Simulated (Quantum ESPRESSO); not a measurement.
TaTeI2:

```
Ta Te I
1.0
     4.50274    0.00000    0.00000
     0.00000    4.50274    0.00000
     0.00000    0.00000    6.35599
Ta Te I
1 1 2
Cartesian
  0.0000 0.0000 0.0000
  2.2514 2.2514 3.1780
  0.0000 0.0000 3.1780
  2.2514 2.2514 0.0000
```

The cell was built by a generator and needn't be a form met in nature.

| Item | Value |
| --- | --- |
| Program | Quantum ESPRESSO 7.5 |
| Task | relaxation of cell and atoms |
| Functional | revPBE |
| Dispersion | D3(BJ) |
| Potentials or basis | GBRV 1.5 PBE |
| Cutoff | 612 eV |
| Density cutoff | 4898 eV |
| k mesh | 3 × 3 × 2 |
| Occupations | fermi-dirac, width 0.05 eV |
| Spin | no spin polarisation |

At the start: pressure -5.9 GPa; volume 32.22 Å³/atom.

Question: Where does the relaxation end?

Answer: Over 6 steps the energy falls by 124.8 meV/atom and the volume is 27.35 Å³/atom (-15.1 %); space group P4/mmm (No. 123, to 0.05 Å).

The path:
| step | energy change (eV) | largest force (eV/Å) | pressure (GPa) | volume (Å³) |
| --- | --- | --- | --- | --- |
| 1 | 0.0000 | 0.0000 | -5.88 | 128.87 |
| 2 | -0.0658 | 0.0000 | -5.61 | 127.24 |
| 3 | -0.4311 | 0.0000 | -2.82 | 115.69 |
| 4 | -0.4693 | 0.0000 | 2.02 | 105.97 |
| 5 | -0.4991 | 0.0000 | -0.20 | 109.79 |
| 6 | -0.4992 | 0.0000 | 0.01 | 109.39 |

Final structure:
```xyz
4
Lattice="4.3318 0.0000 0.0000 0.0000 4.3318 0.0000 0.0000 0.0000 5.8293" Properties=species:S:1:pos:R:3 pbc="T T T"
Ta    0.0000    0.0000    0.0000
Te    2.1659    2.1659    2.9147
I     0.0000    0.0000    2.9147
I     2.1659    2.1659    0.0000
```

Caveat: the k mesh is coarse (spacing up to 0.49 Å⁻¹), so the values aren't converged; the potentials were made for another functional, which shifts forces and pressure; the volume moved by over 15 % at a fixed basis, so the end points are rough; an odd number of electrons without spin polarisation forces a metal; a magnetic or distorted state may lie lower.

Time and hardware: the Quantum ESPRESSO run behind this (4 atoms in its input) took 5.3 min of wall time on one thread of AMD EPYC 9R14 (Zen 4). The host was shared, so the time is rough.
